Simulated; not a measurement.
The calculation used DFT PBE, scalar-relativistic, plane waves, PAW. Cutoff 420 eV, Γ-centred meshes of about 0.25 Å⁻¹ or finer for metals and 0.3 Å⁻¹ for insulators (2π included), Gaussian smearing. These runs have no spin polarisation.

These are static total energies at zero pressure.

Two forms of VMoN₂ were relaxed alike.

A. Space group P-6m2 (No. 187), hexagonal, a = 2.819 Å, c = 5.472 Å. V is surrounded by 6 N at 2.10 Å and 2 Mo at 2.74 Å; Mo is surrounded by 6 N at 2.16 Å, 2 V at 2.74 Å and 6 Mo at 2.82 Å; N is surrounded by 3 V at 2.10 Å and 3 Mo at 2.16 Å.

B. Space group P-3m1 (No. 164), trigonal, a = 2.809 Å, c = 5.488 Å. Around V lie 6 N at 2.07 Å, 2 Mo at 2.74 Å and 6 V at 2.81 Å; Mo has 6 N at 2.18 Å, 2 V at 2.74 Å and 6 Mo at 2.81 Å; N is surrounded by 3 V at 2.07 Å and 3 Mo at 2.18 Å.

Task: Which is lower in energy, and by how much?

Result: A is lower, by 17 meV/atom. A has V and Mo ordered on tungsten carbide sites, space group P-6m2 (No. 187), 9.4 Å³/atom and no gap on its mesh; B has space group P-3m1 (No. 164), 9.4 Å³/atom and no gap. Both come from trial cells of a structure search.

For metals, differences of a few meV/atom aren't resolved. Trial moments fell under 0.15 μB along the way in P-6m2 and P-3m1; another start might hold them. With atoms moved at random, A came back. B had no clear such test and can be a saddle point.

Wall times, where recorded: PBE cell relaxation (4 runs, 4 atoms), 18 to 45 s each on one thread; PBE phonon run, 4.3 min on 3 threads. They ran on Intel Xeon Platinum 8488C (Sapphire Rapids). The times give a sense of scale, and aren't a controlled comparison. The hosts were shared, so the times are rough. The program was a development build.
